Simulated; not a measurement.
All numbers below come from DFT PBE, scalar-relativistic, plane waves, PAW. All cells share a 420 eV cutoff and Γ-centred k meshes spaced at most about 0.3 Å⁻¹ (about 0.25 or finer for metals, 2π included). No spin polarisation.

These are static total energies at zero pressure.

Two forms of BePtC3 were relaxed alike.

1.

```cif
data_structure
_symmetry_space_group_name_H-M 'Pm-3m'
_symmetry_Int_Tables_number 221
_cell_length_a 3.9928
_cell_length_b 3.9928
_cell_length_c 3.9928
_cell_angle_alpha 90.000
_cell_angle_beta 90.000
_cell_angle_gamma 90.000
_cell_volume 63.66
loop_
_atom_site_label
_atom_site_type_symbol
_atom_site_symmetry_multiplicity
_atom_site_Wyckoff_symbol
_atom_site_fract_x
_atom_site_fract_y
_atom_site_fract_z
_atom_site_occupancy
Be1 Be 1 b 0.50000 0.50000 0.50000 1
Pt1 Pt 1 a 0.00000 0.00000 0.00000 1
C1 C 3 d 0.50000 0.00000 0.00000 1
```

2.

```cif
data_structure
_symmetry_space_group_name_H-M 'Pm-3m'
_symmetry_Int_Tables_number 221
_cell_length_a 3.6083
_cell_length_b 3.6083
_cell_length_c 3.6083
_cell_angle_alpha 90.000
_cell_angle_beta 90.000
_cell_angle_gamma 90.000
_cell_volume 46.98
loop_
_atom_site_label
_atom_site_type_symbol
_atom_site_symmetry_multiplicity
_atom_site_Wyckoff_symbol
_atom_site_fract_x
_atom_site_fract_y
_atom_site_fract_z
_atom_site_occupancy
Be1 Be 1 b 0.50000 0.50000 0.50000 1
Pt1 Pt 1 a 0.00000 0.00000 0.00000 1
C1 C 3 c 0.50000 0.50000 0.00000 1
```

Problem. Which form is favoured at zero pressure, and by what margin per atom?

Solution. Cell 2 is lower, by 0.37 eV/atom. Cell 1 has the cubic perovskite type, space group Pm-3m (No. 221), 12.7 Å³/atom and no gap on its mesh; cell 2 has the cubic perovskite type, space group Pm-3m (No. 221), 9.4 Å³/atom and no gap. Counting C atoms around Be and Pt (those within 1.25 times the shortest such distance or 1.15 times the sum of covalent radii; the shortest distance is added where it is long for a bond), cell 1 has Be 12 from 2.8 Å, Pt 6 and cell 2 has Be 6, Pt 12 from 2.6 Å. The denser one is the lower, and pressure would at first widen the difference. Even the lower one lies +2.37 eV/atom against the reference forms of the elements (uncorrected), so neither is stable at this level. Both come from invented guesses.

Spin–orbit coupling, which can matter for Pt, is left out. Cells relaxed within their symmetry can be saddle points.
